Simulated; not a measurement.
A relaxed cell of Sn₃TeS₂ is given with its symmetry left out. The cell was found from a structure generator's guess, not taken from experiment.

Computed with DFT PBE, scalar-relativistic, plane waves, PAW. Cutoff 420 eV, Γ-centred mesh, Gaussian smearing, no spin polarisation.

```
Sn Te S
1.0
     4.03229    0.00000    0.00000
    -2.01614    3.49207    0.00000
     0.00000    0.00000   14.43504
Sn Te S
3 1 2
Direct
  0.33333 0.66667 0.06999
  0.33333 0.66667 0.41015
  0.00000 0.00000 0.58070
  0.00000 0.00000 0.94897
  0.66667 0.33333 0.66895
  0.66667 0.33333 0.32124
```

Formation energies are uncorrected and refer to the elements' standard structures at the same level. The references include grey tin.

Question: Find its symmetry and describe it.

Answer: P3m1 (No. 156). Conventional cell: a = 4.032 Å, c = 14.435 Å. Sn on its first site has 3 Te at 2.91 Å; Sn on its second site is surrounded by 3 S at 2.66 Å; Te is surrounded by 3 Sn at 2.91 Å; S on its first site has 3 Sn at 2.65 Å; 2 more sites not described.

Question: What is its formation energy per atom?

Answer: −0.301 eV/atom.

Question: Is it a metal?

Answer: No, the gap on the 12×12×4 mesh is 0.10 eV.

Question: From what recipe could a structure generator have reached it?

Answer: One such recipe: species swapped into a database cell of Dy2Ga3Ni (P3m1, No. 156). Other recipes can lead to the same cell.

The last run used a 12×12×4 mesh (in the run's order of axes) for its 6-atom cell and Gaussian smearing of 0.01 eV. No dispersion correction is applied, so the spacing and binding between layers, chains or molecules are poorly described. Spin–orbit coupling, which can matter for Te, is left out. Kohn–Sham gaps at this level usually fall short of measured ones. The missing spin–orbit coupling can work the other way here. The reference forms of S and Te are held partly by dispersion forces, which this level lacks. Small gaps are read on the mesh alone, and bands can cross between its points. Symmetry constrained the relaxation, so the result can be a saddle point. Another cell of the same search, in Cm, lies 55 meV/atom lower, so this cell isn't the stable form at this level.

Time and hardware: 4 of the runs behind this (inputs of 6 atoms; 1 unconverged or failed) lasted 83 s to 8.7 min of wall time each, on 1 to 4 threads of Arm Neoverse V2. Launch command of the longest: `dft run input.yaml --threads 1 --pin off --max-ram 2560MiB --backend cpu --events-out ev --progress --plain --runs-dir out`. The hosts were shared, so the times are rough. The program was a development build.
